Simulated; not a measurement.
This run works on a generated trial structure, not on a known crystal.

Input and command of a plane-wave DFT calculation:

```yaml
crystal:
  lattice:
    - [3.9319959446, 0.0, 0.0]
    - [0.0, 3.9319959446, 0.0]
    - [0.0, 0.0, 2.7517122256]
  atoms:
    - { symbol: Ta, position: [0.0, 0.5, 0.5] }
    - { symbol: Ta, position: [0.5, 0.0, 0.5] }
    - { symbol: C, position: [0.5, 0.5, 0.0] }
    - { symbol: "N", position: [0.0, 0.0, 0.0] }
basis:
  ecutwfc: 420
kpoints:
  mp_grid: { grid: [12, 12, 16] }
hamiltonian:
  xc: pbe
scf:
  occupations: { method: gaussian, width: 0.1 }
output:
  forces: true
  stress: true
  eigenvalues: true
  write_density: true
  write_potential: true
  elf: true
  volumetric_format: npy
relax:
  adjacent_minimum: "off"
  f_tol: 0.01
  max_steps: 80
  cell: { stress_tol: 0.05 }
```

```bash
dft run input.yaml --threads 1 --pin off --max-ram 2560MiB --backend cpu --events-out ev --progress --plain --runs-dir out
```

Processor: AMD EPYC (Zen 3), 1 thread, on a host shared with other jobs.

**Question.** How long does it run, and how much memory does it take?

**Answer.** About 120 s, peak memory 0.51 GiB. It solves 22 bands at 252 k points (after reduction by symmetry) with about 825 plane waves (on the last cell), in 29 SCF iterations over 5 ionic steps.
